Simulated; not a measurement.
Input and steps of a relaxation of cell and atoms on HfSiO4 on the sites of RbAlF4 (No. 123) (PBEsol). It starts from a supercell of the PBEsol minimum, slightly strained and with each coordinate displaced at random by about 0.1 Å.

```yaml
crystal:
  lattice:
    - [3.1788135854, 0.008619902, 0.0015740332]
    - [0.0172398039, 6.3848602327, -0.0010741415]
    - [0.0030051714, -0.0010253847, 6.0364345966]
  atoms:
    - { symbol: Hf, position: [-0.0232128773, -0.0231540538, -0.0229393833] }
    - { symbol: Si, position: [0.5226986137, 0.2577700542, 0.5005340602] }
    - { symbol: O, position: [0.4937949266, 0.2486998879, 0.8258648142] }
    - { symbol: O, position: [0.5010250422, 0.2356354409, 0.2036567786] }
    - { symbol: O, position: [0.5006431773, -0.002959824, 0.4697456107] }
    - { symbol: O, position: [0.0233000509, 0.2292453534, 0.4891506066] }
    - { symbol: Hf, position: [0.046964877, 0.5047554616, 0.0039348166] }
    - { symbol: Si, position: [0.4679517885, 0.7758695843, 0.5124820263] }
    - { symbol: O, position: [0.475785756, 0.7182940025, 0.8152988163] }
    - { symbol: O, position: [0.5459714209, 0.7263435605, 0.17649143] }
    - { symbol: O, position: [0.5167565515, 0.5398807031, 0.4839477626] }
    - { symbol: O, position: [0.0231575728, 0.7593291564, 0.495959502] }
kpoints:
  mp_grid: { grid: [6, 4, 4] }
hamiltonian:
  xc: pbesol
scf:
  occupations: { method: fermi_dirac, width: 0.05 }
relax:
  f_tol: 0.01
  cell: {}
  max_steps: 120
output:
  write_density: true
  write_potential: true
  elf: true
  volumetric_format: npy
```

Of the 30 recorded frames of the trajectory, 13 are shown, each with fractional positions and then forces in eV/Å along x, y and z. The last, and any step after a large change of cell, is solved on a basis re-selected at its cell; pressure is positive in compression.

Step 1: energy 0.0 meV/atom from step 1, largest force component 12.787 eV/Å, pressure +12.28 GPa; a = 3.179 Å, b = 6.385 Å, c = 6.036 Å, α = 90.02°, β = 89.94°, γ = 89.69°
```
Hf 0.9768 0.9768 0.9771    -0.536   1.044   1.076
Si 0.5227 0.2578 0.5005    -0.085   1.856  -0.642
O  0.4938 0.2487 0.8259     0.337  -0.086  -0.823
O  0.5010 0.2356 0.2037     0.296   1.517  -3.192
O  0.5006 0.9970 0.4697     1.719   7.509   0.477
O  0.0233 0.2292 0.4892    -1.488   2.078   1.777
Hf 0.0470 0.5048 0.0039     0.609  -1.044   1.196
Si 0.4680 0.7759 0.5125    10.979  -5.478   1.539
O  0.4758 0.7183 0.8153     0.154   1.786   0.263
O  0.5460 0.7263 0.1765     0.105   0.896  -1.971
O  0.5168 0.5399 0.4839     0.696 -10.444   0.138
O  0.0232 0.7593 0.4960   -12.787   0.366   0.159
```

Step 2: energy -228.2 meV/atom from step 1, largest force component 6.744 eV/Å, pressure +4.46 GPa; a = 3.196 Å, b = 6.375 Å, c = 6.051 Å, α = 90.52°, β = 88.73°, γ = 89.57°
```
Hf 0.9634 0.9985 0.9992    -0.779  -0.239   0.341
Si 0.5171 0.2547 0.4940    -0.336   1.036   0.240
O  0.4978 0.2481 0.8157    -0.078  -0.217   0.034
O  0.5113 0.2516 0.1890     0.282   0.463  -1.893
O  0.5035 0.9934 0.4685     0.865   4.755  -0.307
O  0.0162 0.2300 0.4876    -0.489   1.364   0.642
Hf 0.0679 0.4973 0.0187     1.060   0.619   0.614
Si 0.4693 0.7639 0.5127     6.457  -3.598   1.527
O  0.4737 0.7307 0.8196    -0.538   1.317  -1.227
O  0.5504 0.7319 0.1667     0.293   0.092   0.228
O  0.5174 0.5207 0.4844     0.008  -6.107  -0.094
O  0.0069 0.7488 0.4979    -6.744   0.516  -0.105
```

Step 3: energy -418.6 meV/atom from step 1, largest force component 3.111 eV/Å, pressure +3.61 GPa; a = 3.207 Å, b = 6.357 Å, c = 6.082 Å, α = 90.47°, β = 84.36°, γ = 89.56°
```
Hf 0.9117 0.0003 0.9844    -1.638  -0.155  -0.652
Si 0.5146 0.2525 0.4925    -0.327  -0.429   0.470
O  0.4650 0.2391 0.8130    -0.852  -0.400   0.510
O  0.5542 0.2650 0.1779     0.911   0.396  -1.082
O  0.5139 0.9938 0.4666     0.366   2.264  -0.647
O  0.0145 0.2327 0.4872     0.013   0.832   0.176
Hf 0.1148 0.4991 0.0406     1.712   0.391   0.938
Si 0.4753 0.7558 0.5152     3.111  -1.899   0.941
O  0.4393 0.7527 0.8196    -1.174   1.011  -0.129
O  0.5735 0.7300 0.1669     0.927  -0.637  -0.538
O  0.5201 0.5059 0.4892    -0.413  -1.832   0.213
O  0.9980 0.7430 0.5010    -2.635   0.459  -0.199
```

Step 4: energy -593.1 meV/atom from step 1, largest force component 1.791 eV/Å, pressure +4.02 GPa; a = 3.230 Å, b = 6.373 Å, c = 6.074 Å, α = 90.43°, β = 80.41°, γ = 89.53°
```
Hf 0.8586 0.0026 0.9697    -1.761  -0.278  -0.897
Si 0.5130 0.2515 0.4916    -0.305  -1.555   0.646
O  0.4293 0.2334 0.8151    -1.299  -0.341   0.978
O  0.5915 0.2738 0.1700     1.547   0.233  -0.879
O  0.5207 0.9936 0.4645     0.195   1.351  -0.916
O  0.0137 0.2339 0.4874     0.150   0.648   0.020
Hf 0.1655 0.5001 0.0602     1.301   0.584   0.697
Si 0.4767 0.7520 0.5161     1.791  -1.171   0.710
O  0.4051 0.7638 0.8231    -1.402   0.703   0.419
O  0.6052 0.7254 0.1623     1.350  -0.851  -0.801
O  0.5212 0.4993 0.4921    -0.592   0.340   0.194
O  0.9942 0.7403 0.5020    -0.975   0.336  -0.171
```

Step 5: energy -760.0 meV/atom from step 1, largest force component 2.108 eV/Å, pressure +2.92 GPa; a = 3.268 Å, b = 6.396 Å, c = 6.027 Å, α = 90.25°, β = 76.50°, γ = 89.50°
```
Hf 0.8026 0.0017 0.9566    -0.622   0.244  -0.901
Si 0.5111 0.2505 0.4922    -0.171  -2.108   0.524
O  0.3866 0.2283 0.8237    -1.159  -0.839   1.028
O  0.6346 0.2806 0.1601     1.475   0.125  -0.661
O  0.5282 0.9943 0.4612     0.023   0.381  -1.324
O  0.0131 0.2351 0.4882     0.150   0.622   0.146
Hf 0.2148 0.5038 0.0746    -0.206   0.057   0.687
Si 0.4794 0.7496 0.5169     0.885  -0.480   0.344
O  0.3648 0.7734 0.8292    -0.965   0.862   0.754
O  0.6457 0.7177 0.1540     1.131  -0.611  -0.829
O  0.5203 0.4955 0.4954    -0.629   1.554   0.225
O  0.9935 0.7393 0.5021     0.088   0.190   0.007
```

Step 6: energy -887.1 meV/atom from step 1, largest force component 1.561 eV/Å, pressure +0.32 GPa; a = 3.347 Å, b = 6.406 Å, c = 5.869 Å, α = 89.96°, β = 73.46°, γ = 89.61°
```
Hf 0.7731 0.0032 0.9343     0.445   0.164   0.041
Si 0.5105 0.2483 0.4947     0.006  -1.001   0.056
O  0.3418 0.2143 0.8392    -0.326  -0.646   0.145
O  0.6788 0.2844 0.1510     0.233   0.191  -0.605
O  0.5364 0.9954 0.4533     0.040  -0.016  -1.561
O  0.0138 0.2352 0.4903    -0.022   0.778   0.551
Hf 0.2244 0.5034 0.0891    -0.522   0.046   1.231
Si 0.4845 0.7512 0.5176     0.597  -0.111   0.036
O  0.3299 0.7872 0.8399    -0.017   0.699   0.249
O  0.6844 0.7071 0.1419     0.006  -0.215  -0.802
O  0.5179 0.4985 0.5007    -0.476  -0.023   0.470
O  0.9994 0.7416 0.5022     0.035   0.135   0.188
```

Step 24: energy -1228.7 meV/atom from step 1, largest force component 0.010 eV/Å, pressure +0.21 GPa; a = 3.545 Å, b = 6.747 Å, c = 5.240 Å, α = 83.95°, β = 70.27°, γ = 90.02°
```
Hf 0.7823 0.0055 0.9475     0.000   0.001  -0.001
Si 0.5149 0.2384 0.4820    -0.001  -0.008   0.010
O  0.3422 0.1455 0.8277    -0.002  -0.002   0.009
O  0.6938 0.3331 0.1241     0.001   0.008  -0.007
O  0.5745 0.0022 0.3628     0.000  -0.005  -0.004
O  0.0138 0.2431 0.4843     0.001   0.001  -0.002
Hf 0.1574 0.5268 0.1971     0.001   0.002  -0.009
Si 0.5014 0.7485 0.5094     0.000   0.000   0.000
O  0.3368 0.7919 0.8386    -0.001  -0.004   0.008
O  0.6793 0.7115 0.1534     0.001  -0.001  -0.005
O  0.4825 0.4867 0.5469     0.000   0.007   0.001
O  0.0160 0.7365 0.4802     0.000   0.001   0.000
```

Step 25: energy -1228.8 meV/atom from step 1, largest force component 0.056 eV/Å, pressure -0.02 GPa; a = 3.559 Å, b = 6.744 Å, c = 5.239 Å, α = 83.29°, β = 70.14°, γ = 90.00°
```
Hf 0.7829 0.0077 0.9461    -0.002  -0.024   0.020
Si 0.5154 0.2380 0.4812     0.003   0.009  -0.021
O  0.3413 0.1446 0.8294     0.001   0.005  -0.016
O  0.6943 0.3353 0.1233    -0.003  -0.007   0.022
O  0.5744 0.0026 0.3632     0.003  -0.004  -0.025
O  0.0125 0.2408 0.4870    -0.007  -0.007   0.035
Hf 0.1576 0.5291 0.1968     0.008   0.047  -0.056
Si 0.5013 0.7476 0.5093     0.001   0.019   0.002
O  0.3368 0.7891 0.8385     0.002  -0.014  -0.017
O  0.6794 0.7137 0.1533    -0.008  -0.012   0.055
O  0.4827 0.4854 0.5464     0.000   0.009   0.004
O  0.0163 0.7358 0.4795     0.000  -0.020  -0.004
```

Step 26: energy -1228.9 meV/atom from step 1, largest force component 0.020 eV/Å, pressure +0.01 GPa; a = 3.562 Å, b = 6.745 Å, c = 5.232 Å, α = 83.25°, β = 70.10°, γ = 90.00°
```
Hf 0.7831 0.0080 0.9457     0.003   0.006  -0.015
Si 0.5153 0.2385 0.4813    -0.001   0.001   0.011
O  0.3409 0.1443 0.8301     0.000  -0.002   0.003
O  0.6941 0.3357 0.1237     0.002   0.006  -0.010
O  0.5746 0.0026 0.3629    -0.002   0.002   0.015
O  0.0116 0.2402 0.4887    -0.001  -0.001   0.002
Hf 0.1589 0.5300 0.1941    -0.003  -0.008   0.019
Si 0.5015 0.7474 0.5091     0.002  -0.010  -0.020
O  0.3367 0.7886 0.8386     0.001  -0.001  -0.008
O  0.6794 0.7135 0.1532    -0.001  -0.005   0.006
O  0.4818 0.4853 0.5484     0.001   0.017  -0.012
O  0.0169 0.7357 0.4783     0.000  -0.003   0.008
```

Step 27: energy -1228.9 meV/atom from step 1, largest force component 0.005 eV/Å, pressure +0.02 GPa; a = 3.561 Å, b = 6.745 Å, c = 5.235 Å, α = 83.22°, β = 70.12°, γ = 90.00°
```
Hf 0.7831 0.0080 0.9457     0.000   0.004  -0.001
Si 0.5154 0.2383 0.4812     0.000  -0.002   0.001
O  0.3410 0.1443 0.8300     0.000   0.000   0.000
O  0.6942 0.3357 0.1236     0.000   0.001  -0.001
O  0.5745 0.0027 0.3629     0.000   0.001   0.002
O  0.0115 0.2401 0.4889     0.000   0.002  -0.001
Hf 0.1585 0.5300 0.1949     0.000  -0.002  -0.001
Si 0.5015 0.7475 0.5090     0.000   0.005   0.001
O  0.3368 0.7884 0.8384     0.001  -0.003  -0.004
O  0.6793 0.7137 0.1534     0.000  -0.004   0.002
O  0.4823 0.4854 0.5473     0.000   0.000   0.000
O  0.0167 0.7356 0.4787     0.000  -0.002   0.002
```

Step 28: energy -1229.0 meV/atom from step 1, largest force component 0.005 eV/Å, pressure +0.03 GPa; a = 3.561 Å, b = 6.745 Å, c = 5.235 Å, α = 83.22°, β = 70.12°, γ = 90.00°
```
Hf 0.7831 0.0080 0.9457     0.000   0.004  -0.001
Si 0.5154 0.2383 0.4812     0.000  -0.001   0.001
O  0.3410 0.1443 0.8300     0.000   0.000   0.000
O  0.6942 0.3357 0.1236     0.000   0.001  -0.001
O  0.5745 0.0027 0.3629     0.000   0.001   0.002
O  0.0115 0.2401 0.4889     0.000   0.001   0.000
Hf 0.1585 0.5300 0.1949     0.000  -0.002  -0.002
Si 0.5015 0.7475 0.5090     0.000   0.005   0.001
O  0.3368 0.7884 0.8384     0.001  -0.003  -0.004
O  0.6793 0.7137 0.1534     0.000  -0.004   0.002
O  0.4823 0.4854 0.5473     0.000   0.000   0.000
O  0.0167 0.7356 0.4787     0.000  -0.002   0.002
```

Step 29: energy -1229.0 meV/atom from step 1, largest force component 0.003 eV/Å, pressure +0.02 GPa; a = 3.563 Å, b = 6.745 Å, c = 5.237 Å, α = 83.10°, β = 70.11°, γ = 90.00°
```
Hf 0.7832 0.0085 0.9456     0.000  -0.001  -0.001
Si 0.5155 0.2382 0.4811     0.000   0.002  -0.001
O  0.3409 0.1441 0.8301     0.000  -0.001   0.002
O  0.6942 0.3361 0.1236     0.000  -0.003  -0.001
O  0.5745 0.0028 0.3630     0.000   0.001   0.000
O  0.0113 0.2397 0.4895     0.000  -0.003   0.001
Hf 0.1586 0.5304 0.1949     0.000   0.000  -0.003
Si 0.5015 0.7474 0.5090     0.000  -0.001   0.002
O  0.3369 0.7879 0.8383     0.000   0.000   0.000
O  0.6792 0.7142 0.1535     0.000   0.003   0.001
O  0.4824 0.4851 0.5471     0.000  -0.001  -0.001
O  0.0167 0.7354 0.4786     0.000   0.002   0.001
```

Step 30: energy -1229.0 meV/atom from step 1, largest force component 0.003 eV/Å, pressure +0.02 GPa; a = 3.563 Å, b = 6.745 Å, c = 5.237 Å, α = 83.10°, β = 70.11°, γ = 90.00°
```
Hf 0.7832 0.0085 0.9456     0.000  -0.001  -0.001
Si 0.5155 0.2382 0.4811     0.000   0.002  -0.001
O  0.3409 0.1441 0.8301     0.000  -0.001   0.002
O  0.6942 0.3361 0.1236     0.000  -0.003  -0.001
O  0.5745 0.0028 0.3630     0.000   0.001   0.000
O  0.0113 0.2397 0.4895     0.000  -0.003   0.001
Hf 0.1586 0.5304 0.1949     0.000   0.000  -0.003
Si 0.5015 0.7474 0.5090     0.000  -0.001   0.002
O  0.3369 0.7879 0.8383     0.000   0.000   0.000
O  0.6792 0.7142 0.1535     0.000   0.003   0.001
O  0.4824 0.4851 0.5471     0.000  -0.001  -0.001
O  0.0167 0.7354 0.4786     0.000   0.002   0.001
```

The walk took 26 steps and changed the volume by -4.2 %. The last SCF, on a fresh basis, lies 1229 meV an atom below the first. Final cell: it is monoclinic, Cm (No. 8); a = 9.848 Å, b = 3.563 Å, c = 6.745 Å, β = 97.3° in the conventional setting, 9.78 Å³ an atom. Hf is surrounded by 8 O at 2.05–2.57 Å; Si is surrounded by 6 O at 1.74–1.80 Å; O is surrounded by 1 Si at 1.75 Å and 2 Hf at 2.05 Å; O is surrounded by 1 Si at 1.80 Å and 3 Hf at 2.27–2.48 Å; O is surrounded by 2 Si at 1.76–1.78 Å and 1 Hf at 2.05 Å; O is surrounded by 2 Si at 1.78 Å and 2 Hf at 2.29–2.57 Å; Hf is surrounded by 9 O at 2.09–2.48 Å; Si is surrounded by 6 O at 1.68–1.79 Å (further sites aren't listed).

Wall time 4 min on 1 × NVIDIA H100 80GB HBM3 with 2 threads of AMD EPYC 7R13 Processor (Zen 3) (shared host), load about 4.4 per core; peak host memory 1.3 GiB.

Spin-unpolarised throughout. Whether this structure exists isn't addressed.
